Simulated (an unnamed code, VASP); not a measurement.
Mn: VASP beside the unnamed code

```xyz
4
Lattice="2.4833 0.0000 0.0000 -1.2416 2.1506 0.0000 0.0000 0.0000 8.0175" Properties=species:S:1:pos:R:3 pbc="T T T"
Mn    0.0000    0.0000    4.0087
Mn    0.0000    0.0000    0.0000
Mn    0.0000    1.4337    6.0131
Mn    1.2416    0.7169    2.0044
```

Alike in both runs: functional PBE; k mesh 21 × 21 × 6; occupations gaussian, width 0.1 eV; no spin polarisation.

The unnamed code relaxed the structure, and its values are those at the end. VASP's run is a single point on that final structure, the one shown.

|  | VASP | unnamed code |
| --- | --- | --- |
| version | VASP 6.6.1 | unnamed code |
| potentials or method | VASP PAW PBE potentials, release 64 (Mn_pv) | scalar-relativistic, plane waves, PAW |
| plane-wave cutoff (eV) | 520 | 420 |
| valence electrons in the cell | 52 | 60 |

VASP gave:

- gap on the k mesh at the Fermi level (eV): none
- pressure (GPa): -0.1

Task: What did the unnamed code give for the same quantities?

Result: gap on the k mesh at the Fermi level (eV): none; pressure (GPa): 0.0.

A gap of «none» marks a metal or a gap that the smearing closes. The two sets of potentials don't hold the same shells in valence.

Caveats: the run has no spin polarisation. Spin polarisation is off, so any magnetic state and its effect on volume and gap are missing.
